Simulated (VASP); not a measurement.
# YN in VASP: one cell, several levels of theory

Aim: gap, levels, forces and stress of rocksalt YN at fixed geometry. Runs: PBE, r2SCAN. The results are then set beside those of the unnamed code for the same cell.

The runs shown are made with VASP 6.6.1. PAW datasets, plane waves. The values are computed, spin-unpolarised, and not measurements.

### Step 1. The structure to begin with

The cell comes from an earlier relaxation with r2SCAN in another program.

It is cubic, Fm-3m (No. 225); conventional cell a = 4.896 Å, 14.67 Å³ an atom. Around Y lie 6 N at 2.45 Å; around N lie 6 Y at 2.45 Å.

Coordinates:

```cif
data_structure
_symmetry_space_group_name_H-M 'Fm-3m'
_symmetry_Int_Tables_number 225
_cell_length_a 4.8961
_cell_length_b 4.8961
_cell_length_c 4.8961
_cell_angle_alpha 90.000
_cell_angle_beta 90.000
_cell_angle_gamma 90.000
_cell_volume 117.37
loop_
_atom_site_label
_atom_site_type_symbol
_atom_site_symmetry_multiplicity
_atom_site_Wyckoff_symbol
_atom_site_fract_x
_atom_site_fract_y
_atom_site_fract_z
_atom_site_occupancy
Y1 Y 4 a 0.00000 0.00000 0.00000 1
N1 N 4 b 0.50000 0.00000 0.00000 1
```

### Step 2. PBE at this geometry

The input, INCAR:

```
ENCUT = 520.000000
SIGMA = 0.020000
EDIFF = 1.00e-07
GGA = PE
PREC = Accurate
IBRION = -1
ISIF = 2
ISMEAR = -1
NBANDS = 15
NELM = 120
NSW = 0
LASPH = .TRUE.
LCHARG = .TRUE.
LELF = .TRUE.
LWAVE = .FALSE.
LREAL = .FALSE.
```

The input, KPOINTS:

```
KPOINTS created by Atomic Simulation Environment
0
Gamma
10 10 10
0 0 0
```

The input, KPOINTS_OPT:

```
special points
7
Reciprocal
0.0000000000 0.0000000000 0.0000000000 1
0.5000000000 0.0000000000 0.5000000000 1
0.6250000000 0.2500000000 0.6250000000 1
0.3750000000 0.3750000000 0.7500000000 1
0.5000000000 0.5000000000 0.5000000000 1
0.5000000000 0.2500000000 0.7500000000 1
0.0000000000 0.5000000000 0.5000000000 1
```

The input, POSCAR:

```
Y  N
 1.0000000000000000
     0.0000000000000000    2.4480481426657112    2.4480481426657112
     2.4480481426657112    0.0000000000000000    2.4480481426657112
     2.4480481426657112    2.4480481426657112    0.0000000000000000
 Y   N
   1   1
Cartesian
  0.0000000000000000  0.0000000000000000  0.0000000000000000
  2.4480481426657112  2.4480481426657112  2.4480481426657112
```

Potentials: the recommended PBE PAW datasets, 16 valence electrons in the neutral cell.

Started as:

```console
> mpirun -np 1 vasp_std
```

Standard output, without the iteration lines:

```text
POSCAR found type information on POSCAR Y N
 POSCAR found :  2 types and       2 ions
 LDA part: xc-table for (Slater+PW92), standard interpolation
 POSCAR, INCAR and KPOINTS ok, starting setup
 FFT: planning ... GRIDC
 FFT: planning ... GRID_SOFT
 FFT: planning ... GRID
 WAVECAR not read
 entering main loop
 Start KPOINTS_OPT (optional k-point list driver)
k-point batch [1-7\7]
```

OSZICAR:

```text
N       E                     dE             d eps       ncg     rms          rms(c)
DAV:   1     0.511698057186E+02    0.51170E+02   -0.83375E+03  1434   0.107E+03
DAV:   2    -0.190355794784E+02   -0.70205E+02   -0.63472E+02  1919   0.229E+02
DAV:   3    -0.218807460216E+02   -0.28452E+01   -0.28275E+01  1776   0.385E+01
DAV:   4    -0.219270672254E+02   -0.46321E-01   -0.46313E-01  1698   0.505E+00
DAV:   5    -0.219277305907E+02   -0.66337E-03   -0.66336E-03  1760   0.516E-01    0.307E+01
DAV:   6    -0.184964911067E+02    0.34312E+01   -0.88704E+00  1557   0.246E+01    0.330E+01
DAV:   7    -0.182575063790E+02    0.23898E+00   -0.55073E-01  1803   0.650E+00    0.237E+01
DAV:   8    -0.182556677347E+02    0.18386E-02   -0.25914E-01  2102   0.455E+00    0.996E+00
DAV:   9    -0.182278087150E+02    0.27859E-01   -0.41938E-02  1923   0.210E+00    0.173E+00
DAV:  10    -0.182282380651E+02   -0.42935E-03   -0.46297E-03  1550   0.601E-01    0.417E-01
DAV:  11    -0.182282636974E+02   -0.25632E-04   -0.24990E-04  1852   0.138E-01    0.279E-01
DAV:  12    -0.182282560013E+02    0.76961E-05   -0.18401E-05  1775   0.400E-02    0.693E-02
DAV:  13    -0.182282567657E+02   -0.76443E-06   -0.21474E-06  1487   0.141E-02    0.611E-03
DAV:  14    -0.182282568437E+02   -0.77969E-07   -0.18339E-07  1734   0.356E-03
   1 F= -.18228257E+02 E0= -.18228252E+02  d E =-.104273E-04
       N       E                     dE             ncg
DAV:   1     0.837489489487E+03   -0.46289E+04      210
DAV:   2     0.389182307966E+03   -0.44831E+03      287
DAV:   3     0.373438732847E+03   -0.15744E+02      252
DAV:   4     0.373209414975E+03   -0.22932E+00      253
DAV:   5     0.373207860057E+03   -0.15549E-02      252
DAV:   6     0.373207842631E+03   -0.17426E-04      267
DAV:   7     0.373207842423E+03   -0.20802E-06      237
DAV:   8     0.373207842421E+03   -0.18363E-08      203
```

The lines after F= are the extra pass for the points of KPOINTS_OPT, at fixed density; their E is not a total energy.

OUTCAR, selected sections:

```text
k-points           NKPTS =     47   k-points in BZ     NKDIM =     47   number of bands    NBANDS=     15

   NELECT =      16.0000    total number of electrons

   dimension x,y,z NGX =    28 NGY =   28 NGZ =   28
   dimension x,y,z NGXF=    56 NGYF=   56 NGZF=   56

  energy-cutoff  :      520.00
  volume of cell :       29.34
      direct lattice vectors                 reciprocal lattice vectors
     0.000000000  2.448048143  2.448048143    -0.204244349  0.204244349  0.204244349
     2.448048143  0.000000000  2.448048143     0.204244349 -0.204244349  0.204244349
     2.448048143  2.448048143  0.000000000     0.204244349  0.204244349 -0.204244349

 k-points in reciprocal lattice and weights: KPOINTS created by Atomic Simulation Env
   0.00000000  0.00000000  0.00000000       0.001
   0.10000000  0.00000000  0.00000000       0.008
   0.20000000  0.00000000  0.00000000       0.008
   0.30000000  0.00000000  0.00000000       0.008
   0.40000000  0.00000000  0.00000000       0.008
   0.50000000  0.00000000  0.00000000       0.004
   0.10000000  0.10000000  0.00000000       0.006
   0.20000000  0.10000000  0.00000000       0.024
[... 39 more k-points ...]

 E-fermi :   4.2251

 k-point     1 :       0.0000    0.0000    0.0000
  band No.  band energies     occupation
      1     -36.7233      2.00000
      2     -16.3701      2.00000
      3     -16.3701      2.00000
      4     -16.3701      2.00000
      5      -8.7753      2.00000
      6       4.1270      1.98531
      7       4.1270      1.98531
      8       4.1270      1.98531
      9       7.2613      0.00000
     10       7.2613      0.00000
     11       7.2613      0.00000
     12       8.2401      0.00000
     13       9.2294      0.00000
     14       9.2294      0.00000
     15      14.9473      0.00000

 k-point     2 :       0.1000    0.0000    0.0000
  band No.  band energies     occupation
      1     -36.7122      2.00000
      2     -16.4915      2.00000
      3     -16.3781      2.00000
      4     -16.3781      2.00000
      5      -8.6037      2.00000
      6       3.5026      2.00000
      7       3.7895      2.00000
      8       3.7895      2.00000
      9       7.3362      0.00000
     10       7.5051      0.00000
     11       7.5051      0.00000
     12       8.8204      0.00000
     13       9.7314      0.00000
     14       9.7314      0.00000
     15      15.5904      0.00000

 k-point     3 :       0.2000    0.0000    0.0000
  band No.  band energies     occupation
      1     -36.6832      2.00000
      2     -16.7902      2.00000
      3     -16.3990      2.00000
      4     -16.3990      2.00000
      5      -8.1648      2.00000
      6       2.3019      2.00000
      7       3.1059      2.00000
      8       3.1059      2.00000
      9       7.5564      0.00000
     10       8.1531      0.00000
     11       8.1531      0.00000
     12      10.0337      0.00000
     13      10.9312      0.00000
     14      10.9312      0.00000
     15      17.1104      0.00000

 k-point     4 :       0.3000    0.0000    0.0000
  band No.  band energies     occupation
      1     -36.6470      2.00000
      2     -17.1283      2.00000
      3     -16.4246      2.00000
      4     -16.4246      2.00000
      5      -7.6326      2.00000
      6       1.1598      2.00000
      7       2.4665      2.00000
      8       2.4665      2.00000
      9       8.1072      0.00000
     10       9.0781      0.00000
     11       9.0781      0.00000
     12      11.1070      0.00000
     13      12.3558      0.00000
     14      12.3558      0.00000
     15      18.0499      0.00000

 k-point     5 :       0.4000    0.0000    0.0000
  band No.  band energies     occupation
      1     -36.6175      2.00000
      2     -17.3820      2.00000
      3     -16.4450      2.00000
      4     -16.4450      2.00000
      5      -7.1981      2.00000
      6       0.3540      2.00000
      7       2.0410      2.00000
      8       2.0410      2.00000
      9       9.0194      0.00000
     10      10.0271      0.00000
     11      10.0271      0.00000
     12      11.3165      0.00000
     13      13.6322      0.00000
     14      13.6322      0.00000
     15      17.8447      0.00000

 k-point     6 :       0.5000    0.0000    0.0000
  band No.  band energies     occupation
      1     -36.6062      2.00000
      2     -17.4750      2.00000
      3     -16.4528      2.00000
      4     -16.4528      2.00000
      5      -7.0282      2.00000
      6       0.0603      2.00000
      7       1.8935      2.00000
      8       1.8935      2.00000
      9       9.8029      0.00000
     10      10.4738      0.00000
     11      10.4738      0.00000
     12      10.8339      0.00000
     13      14.2534      0.00000
     14      14.2534      0.00000
     15      17.8007      0.00000

 k-point     7 :       0.1000    0.1000    0.0000
  band No.  band energies     occupation
      1     -36.7086      2.00000
      2     -16.4885      2.00000
      3     -16.4011      2.00000
      4     -16.4011      2.00000
      5      -8.5604      2.00000
      6       3.0606      2.00000
      7       3.9354      2.00000
      8       3.9354      2.00000
      9       6.8204      0.00000
     10       7.8658      0.00000
     11       7.8658      0.00000
     12       8.6507      0.00000
     13       9.3637      0.00000
     14      10.5080      0.00000
     15      15.7918      0.00000

 k-point     8 :       0.2000    0.1000    0.0000
  band No.  band energies     occupation
      1     -36.6856      2.00000
      2     -16.7067      2.00000
      3     -16.4341      2.00000
      4     -16.4157      2.00000
      5      -8.2500      2.00000
      6       2.2275      2.00000
      7       3.4074      2.00000
      8       3.5465      2.00000
      9       6.7319      0.00000
     10       8.4262      0.00000
     11       8.5406      0.00000
     12       9.3799      0.00000
     13       9.9814      0.00000
     14      11.7640      0.00000
     15      17.0238      0.00000

 k-point     9 :       0.3000    0.1000    0.0000
  band No.  band energies     occupation
      1     -36.6519      2.00000
      2     -17.0161      2.00000
      3     -16.4643      2.00000
      4     -16.4406      2.00000
      5      -7.8061      2.00000
      6       1.3992      2.00000
      7       2.6425      2.00000
      8       2.9317      2.00000
      9       7.1339      0.00000
     10       9.1859      0.00000
     11       9.4178      0.00000
     12      10.5245      0.00000
     13      11.2251      0.00000
     14      12.9806      0.00000
     15      18.2150      0.00000

 k-point    10 :       0.4000    0.1000    0.0000
  band No.  band energies     occupation
      1     -36.6201      2.00000
      2     -17.2835      2.00000
      3     -16.4802      2.00000
      4     -16.4774      2.00000
      5      -7.3939      2.00000
      6       0.7019      2.00000
      7       2.1360      2.00000
      8       2.3835      2.00000
      9       7.9379      0.00000
     10      10.0086      0.00000
     11      10.2773      0.00000
     12      11.3564      0.00000
     13      12.6468      0.00000
     14      13.8581      0.00000
     15      17.7551      0.00000

 k-point    11 :       0.5000    0.1000    0.0000
  band No.  band energies     occupation
      1     -36.6027      2.00000
      2     -17.4222      2.00000
      3     -16.5115      2.00000
      4     -16.4761      2.00000
      5      -7.1597      2.00000
      6       0.3111      2.00000
      7       1.9770      2.00000
      8       2.0428      2.00000
      9       9.0368      0.00000
     10      10.0247      0.00000
     11      10.5826      0.00000
     12      11.7541      0.00000
     13      13.8865      0.00000
     14      14.2580      0.00000
     15      17.2647      0.00000

 k-point    12 :      -0.4000    0.1000    0.0000
  band No.  band energies     occupation
      1     -36.6065      2.00000
      2     -17.3930      2.00000
      3     -16.5289      2.00000
      4     -16.4536      2.00000
      5      -7.1936      2.00000
      6       0.3631      2.00000
      7       1.9668      2.00000
      8       2.1330      2.00000
      9       9.0959      0.00000
     10      10.0351      0.00000
     11      10.0435      0.00000
     12      11.7744      0.00000
     13      13.6648      0.00000
     14      14.2095      0.00000
     15      17.3888      0.00000

[... the tables of k-points 13 to 47 left out ...]

  Total        0.1489566      0.1489566      0.1489566     -0.0000000     -0.0000000      0.0000000
  in kB        8.1335537      8.1335537      8.1335537     -0.0000000     -0.0000000      0.0000000
  external PRESSURE =       8.1335537 kB  Pullay stress =       0.0000000 kB

 POSITION                                       TOTAL-FORCE (eV/Angst)
 -----------------------------------------------------------------------------------
      0.00000      0.00000      0.00000         0.000000     -0.000000      0.000000
      2.44805      2.44805      2.44805        -0.000000      0.000000     -0.000000
 -----------------------------------------------------------------------------------
    total drift:                                0.000000      0.000000      0.000000

  FREE ENERGIE OF THE ION-ELECTRON SYSTEM (eV)
  ---------------------------------------------------
  free  energy   TOTEN  =       -18.2282568437 eV

  energy  without entropy=      -18.2282464164  energy(sigma->0) =      -18.22825163
```

Hardware: 1 MPI rank of Intel Xeon Platinum 8488C, shared host.

The levels at the points of KPOINTS_OPT are read from vasprun.xml.

Levels at the named points, in eV from the top of band v (v: the last filled band by count, c: the next):

```tsv
point	v−1	v	c	c+1
Γ	0.00	0.00	3.13	3.13
X	-0.39	-0.39	0.20	6.82
U	-1.59	-1.30	2.45	6.24
K	-1.59	-1.30	2.45	6.24
L	-2.23	-2.23	5.68	6.35
W	-1.54	-1.54	3.99	3.99
```

Gap with PBE: 0.20 eV, valence top at Γ, conduction bottom at X. Least direct gap: 0.59 eV. Pressure: 0.81 GPa; the forces vanish within 0.01 eV/Å.

Axes a, b and c in the maps are those of this run's conventional cell (a, b, c = 4.896, 4.896, 4.896 Å).

Density in a lattice plane of the grid's cell (edges 4.90 and 4.90 Å, at 0.000 of the third edge), which holds Y and N.

Values in e/Å³, 12 rows by 12 columns:
```
3.70 2.64 0.87 0.28 0.56 1.74 2.80 1.74 0.56 0.28 0.87 2.64
1.32 0.87 0.28 0.15 0.26 0.56 0.79 0.56 0.26 0.15 0.28 0.87
0.37 0.28 0.15 0.11 0.15 0.28 0.37 0.28 0.15 0.11 0.15 0.28
0.79 0.56 0.26 0.15 0.28 0.87 1.32 0.87 0.28 0.15 0.26 0.56
2.80 1.74 0.56 0.28 0.87 2.64 3.70 2.64 0.87 0.28 0.56 1.74
3.59 2.80 0.79 0.37 1.32 3.70 4.98 3.70 1.32 0.37 0.79 2.80
2.80 1.74 0.56 0.28 0.87 2.64 3.70 2.64 0.87 0.28 0.56 1.74
0.79 0.56 0.26 0.15 0.28 0.87 1.32 0.87 0.28 0.15 0.26 0.56
0.37 0.28 0.15 0.11 0.15 0.28 0.37 0.28 0.15 0.11 0.15 0.28
1.32 0.87 0.28 0.15 0.26 0.56 0.79 0.56 0.26 0.15 0.28 0.87
3.70 2.64 0.87 0.28 0.56 1.74 2.80 1.74 0.56 0.28 0.87 2.64
4.98 3.70 1.32 0.37 0.79 2.80 3.59 2.80 0.79 0.37 1.32 3.70
```
Columns run along the first of these edges and rows up along the second, over one cell in 12 and 12 even steps from the bottom left corner. Atoms in the plane (fractional): Y at (0.00, 0.00), Y at (0.50, 0.50), N at (0.00, 0.50), N at (0.50, 1.00).

ELF in the same plane.

Ten even steps from ' ' (0.07) to '@' (0.82):
```
##%%%%%%**::..==%%@@@@**==**@@@@%%==..::**%%%%%%
%%%%%%##==....==%%@@@@@@@@@@@@@@%%==....==##%%%%
####**==::    --##%%@@@@@@@@@@%%##--    ::==**##
==--::..      ::--++++******++++--::      ..::--
........          ..............          ......
****++++--::      ..::--==--::..      ::--++++**
@@@@@@%%##--    ::==**######**==::    --##%%@@@@
@@@@@@@@%%==....==##%%%%%%%%%%##==....==%%@@@@@@
==**@@@@%%==..::**%%%%%%##%%%%%%**::..==%%@@@@**
  --%%@@%%++..--**%%%%######%%%%**--..++%%@@%%--
==**@@@@%%==..::**%%%%%%##%%%%%%**::..==%%@@@@**
@@@@@@@@%%==....==##%%%%%%%%%%##==....==%%@@@@@@
@@@@@@%%##--    ::==**######**==::    --##%%@@@@
****++++--::      ..::--==--::..      ::--++++**
........          ..............          ......
==--::..      ::--++++******++++--::      ..::--
####**==::    --##%%@@@@@@@@@@%%##--    ::==**##
%%%%%%##==....==%%@@@@@@@@@@@@@@%%==....==##%%%%
##%%%%%%**::..==%%@@@@**==**@@@@%%==..::**%%%%%%
####%%%%**--..++%%@@%%--  --%%@@%%++..--**%%%%##
```
Columns run along the first of these edges and rows up along the second, over one cell in 24 and 20 even steps from the bottom left corner. Atoms in the plane (fractional): Y at (0.00, 0.00), Y at (0.50, 0.50), N at (0.00, 0.50), N at (0.50, 1.00).

Both are smooth fields of the valence electrons: close to the nuclei they are not physical.

The highest ELF values outside the cores: 0.83 in the shell around N, 0.7 Å from N.

[end of part 1 of 2]
